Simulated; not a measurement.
Computed with an electronic-structure code, DFT PBE, scalar-relativistic, plane waves, PAW. Settings: cutoff 420 eV, Γ-centred meshes spaced at most about 0.3 Å⁻¹ (2π included), Gaussian smearing. No spin polarisation.

Temperature and zero-point effects are left out.

Two forms of SnGe2Te3 were relaxed alike.

A.

```xyz
6
Lattice="4.3189 0.0000 0.0000 -2.1595 3.7403 0.0000 0.0000 0.0000 11.0487" Properties=species:S:1:pos:R:3 pbc="T T T"
Sn    0.0000    2.4935    3.7163
Ge    0.0000    0.0000   10.9943
Ge    2.1595    1.2468    7.4796
Te    0.0000    0.0000    5.4374
Te    2.1595    1.2468    1.4073
Te    0.0000    2.4935    8.9396
```

B.

```xyz
6
Lattice="4.3382 0.0000 0.0000 -2.1691 3.7570 0.0000 0.0000 0.0000 10.6728" Properties=species:S:1:pos:R:3 pbc="T T T"
Sn    0.0000    0.0000    5.3364
Ge    2.1691    1.2523    8.9761
Ge    0.0000    2.5046    1.6968
Te    0.0000    2.5046    7.2881
Te    2.1691    1.2523    3.3847
Te    0.0000    0.0000    0.0000
```

Question: Which would you expect to be lower, and how large is the difference?

Answer: A is lower, by 8 meV/atom. The two are nearly one structure: a small distortion parts them. A has Sn and Ge ordered on rock salt sites, space group P3m1 (No. 156), 29.7 Å³/atom and a gap of 0.52 eV on its mesh; B has Sn and Ge ordered on rock salt sites, space group P-3m1 (No. 164), 29.0 Å³/atom and a gap of 0.27 eV. Counting Te atoms around Ge and Sn (those within 1.25 times the shortest such distance or 1.15 times the sum of covalent radii; a plus sign parts nearer from farther groups), A has Sn 3+3, Ge 3+3 and B has Sn 6, Ge 6. Both come from invented guesses.

These runs have no spin–orbit coupling, which can matter for Te. Kohn–Sham gaps at this level usually fall short of measured ones. The missing spin–orbit coupling can work the other way here. Cells relaxed within their symmetry can be saddle points.
